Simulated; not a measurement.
Theory: DFT PBE, scalar-relativistic, plane waves, PAW. All cells share a 420 eV cutoff and Γ-centred k meshes spaced at most about 0.3 Å⁻¹ (about 0.25 or finer for metals, 2π included). No spin polarisation.

These are static total energies at zero pressure.

Two forms of LuAg3Te3 were relaxed alike.

A.

```cif
data_structure
_symmetry_space_group_name_H-M 'I4mm'
_symmetry_Int_Tables_number 107
_cell_length_a 5.4624
_cell_length_b 5.4624
_cell_length_c 14.9942
_cell_angle_alpha 90.000
_cell_angle_beta 90.000
_cell_angle_gamma 90.000
_cell_volume 447.39
loop_
_atom_site_label
_atom_site_type_symbol
_atom_site_symmetry_multiplicity
_atom_site_Wyckoff_symbol
_atom_site_fract_x
_atom_site_fract_y
_atom_site_fract_z
_atom_site_occupancy
Lu1 Lu 2 a 0.50000 0.50000 0.40144 1
Ag1 Ag 4 b 0.00000 0.50000 0.01930 1
Ag2 Ag 2 a 0.00000 0.00000 0.40629 1
Te1 Te 2 a 0.00000 0.00000 0.09662 1
Te2 Te 4 b 0.50000 0.00000 0.32937 1
```

B.

```cif
data_structure
_symmetry_space_group_name_H-M 'P6/mmm'
_symmetry_Int_Tables_number 191
_cell_length_a 5.8272
_cell_length_b 5.8272
_cell_length_c 5.9466
_cell_angle_alpha 90.000
_cell_angle_beta 90.000
_cell_angle_gamma 120.000
_cell_volume 174.87
loop_
_atom_site_label
_atom_site_type_symbol
_atom_site_symmetry_multiplicity
_atom_site_Wyckoff_symbol
_atom_site_fract_x
_atom_site_fract_y
_atom_site_fract_z
_atom_site_occupancy
Lu1 Lu 1 a 0.00000 0.00000 0.00000 1
Ag1 Ag 3 g 0.50000 0.00000 0.50000 1
Te1 Te 2 c 0.33333 0.66667 0.00000 1
Te2 Te 1 b 0.00000 0.00000 0.50000 1
```

**Question.** Which form is favoured at zero pressure, and by what margin per atom?

**Answer.** A is lower, by 91 meV/atom. A has space group I4mm (No. 107), 32.0 Å³/atom and no gap on its mesh; B has space group P6/mmm (No. 191), 25.0 Å³/atom and no gap. Counting Te atoms around Ag and Lu (those within 1.25 times the shortest such distance or 1.15 times the sum of covalent radii; a plus sign parts nearer from farther groups; a slash parts the counts of unlike sites), A has Lu 5, Ag 3/4 and B has Lu 2+6, Ag 2+4. Both come from invented guesses.

No dispersion correction is applied, so the spacing and binding between layers, chains or molecules are poorly described (I4mm), and this can change margins and order among such cells. These runs have no spin–orbit coupling, which can matter for Te. Cells relaxed within their symmetry can be saddle points.
